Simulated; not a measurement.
# Calculated with an electronic-structure code: EuZn₂, relaxation

Input:

```yaml
crystal:
  lattice:
    - [0.034363, 3.951328, 3.868988]
    - [4.12696, -0.07345, 3.9768]
    - [4.072579, 4.00476, -0.019069]
  atoms:
    - { symbol: Eu, position: [0.99283, 0.000177, 0.995204] }
    - { symbol: Eu, position: [0.238641, 0.241975, 0.258575] }
    - { symbol: Zn, position: [0.633409, 0.623719, 0.618256] }
    - { symbol: Zn, position: [0.124, 0.625619, 0.629104] }
    - { symbol: Zn, position: [0.614677, 0.638155, 0.138807] }
    - { symbol: Zn, position: [0.62996, 0.13015, 0.633803] }
kpoints:
  mp_grid: { grid: [4, 4, 4], shift: [0.0, 0.0, 0.5] }
magnetization:
  spin_polarized: true
scf:
  occupations: { method: fermi_dirac }
  lower_state_search: "off"
hamiltonian:
  pseudopotentials: { kind: paw }
  xc: r2scan
basis:
  ecutwfc: 500
  fft_grid_basis: typed
relax:
  max_steps: 80
  cell: { p_target: 5.0 }
  f_tol: 0.03
output:
  forces: true
  stress: true
  eigenvalues: true
  populations: true
  elf: true
  write_potential: true
  volumetric_format: npy
  dos:
    e_range: [-12, 8]
    de: 0.05
    projected: { site_lists: { Eu: [Eu], Zn: [Zn] } }
  write_density: true
  bader: false
checkpoint:
  read: saved_state
```

Launch command:

```bash
dft run input.yaml --threads 2 --pin off --max-ram 4096MiB --backend cpu --events-out ev --progress --plain --runs-dir out
```

Origin of the cell: a cell with some sites substituted, so it need not be a known compound.

The smearing width isn't typed, so it takes its default of 0.1 eV.

The saved state is a converged single point of the same cell, with its larger moments on Eu1 up, Eu2 up.

Steps («new basis» is an SCF on plane waves selected anew at the same cell):

```tsv
step	ΔH (meV/atom)	max force component (eV/Å)	P (GPa)	volume (Å³)	SCF iterations	step was
1	0.0	0.389	-1.71	128.86	12	accepted
2	-73.4	0.138	4.11	115.41	13	accepted
3	-77.2	0.041	5.60	113.00	13	accepted
4	-77.6	0.008	5.00	113.94	10	accepted
5	-77.6	0.001	5.00	113.93	9	accepted
6	-77.1	0.001	4.95	113.93	11	new basis
7	-77.1	0.000	5.00	113.86	9	accepted
8	-77.1	0.000	5.00	113.86	6	new basis
```

Step 1, with forces in eV/Å:

```xyz
6
Lattice="0.034 3.951 3.869 4.127 -0.073 3.977 4.073 4.005 -0.019" Properties=species:S:1:pos:R:3:forces:R:3 pbc="T T T" step=1
Eu    4.088    7.909    3.823    0.139    0.263    0.194
Eu    2.060    1.961    1.881    0.065    0.083    0.389
Zn    5.114    4.933    4.919    0.151    0.026   -0.098
Zn    5.148    2.963    2.956   -0.020   -0.065   -0.101
Zn    3.220    2.938    4.913   -0.248   -0.097   -0.110
Zn    3.140    5.018    2.943   -0.086   -0.210   -0.274
```

Step 2, with forces in eV/Å:

```xyz
6
Lattice="0.014 3.812 3.767 3.914 -0.046 3.827 3.915 3.873 -0.048" Properties=species:S:1:pos:R:3:forces:R:3 pbc="T T T" step=2
Eu    3.939    7.688    3.724    0.079   -0.022   -0.024
Eu    1.978    1.916    1.885    0.015    0.023   -0.020
Zn    4.898    4.777    4.718    0.094    0.008   -0.013
Zn    4.914    2.868    2.818    0.022    0.003    0.024
Zn    3.000    2.837    4.732   -0.138    0.023    0.023
Zn    2.979    4.815    2.793   -0.072   -0.036    0.011
```

Step 3, with forces in eV/Å:

```xyz
6
Lattice="0.001 3.793 3.784 3.821 -0.016 3.802 3.875 3.864 -0.072" Properties=species:S:1:pos:R:3:forces:R:3 pbc="T T T" step=3
Eu    3.906    7.656    3.709   -0.041    0.023    0.007
Eu    1.947    1.920    1.872   -0.020   -0.029    0.015
Zn    4.829    4.779    4.695    0.021   -0.002   -0.026
Zn    4.826    2.879    2.800    0.027    0.032    0.002
Zn    2.897    2.850    4.729   -0.003   -0.013   -0.004
Zn    2.921    4.792    2.788    0.016   -0.011    0.006
```

Step 8, with forces in eV/Å:

```xyz
6
Lattice="0.001 3.810 3.809 3.810 0.000 3.810 3.885 3.884 -0.076" Properties=species:S:1:pos:R:3:forces:R:3 pbc="T T T" step=8
Eu    3.908    7.701    3.728    0.000    0.000    0.000
Eu    1.945    1.928    1.882    0.000    0.000    0.000
Zn    4.831    4.814    4.710    0.000    0.000    0.000
Zn    4.831    2.909    2.805    0.000    0.000    0.000
Zn    2.889    2.872    4.748    0.000    0.000    0.000
Zn    2.926    4.814    2.805    0.000    0.000    0.000
```

- Enthalpy lowered by: 77.1 meV/atom
- Volume change: -11.64 %
- Final pressure: 5.00 GPa
- Relaxation steps listed: 8
- Site moments at the end (small spheres, which read low): Eu1 +6.8, Eu2 +6.8 μB
- Total moment: 14.24 μB

Caveats: f shells without a U or exact exchange are poorly placed; no spin-orbit coupling, though heavy elements are present; the k mesh is coarse if the cell is a metal.

Time: 5.1 min on 2 threads of Intel(R) Xeon(R) 6975P-C (Granite Rapids) (shared host), peak memory 1.2 GiB, from a saved density.
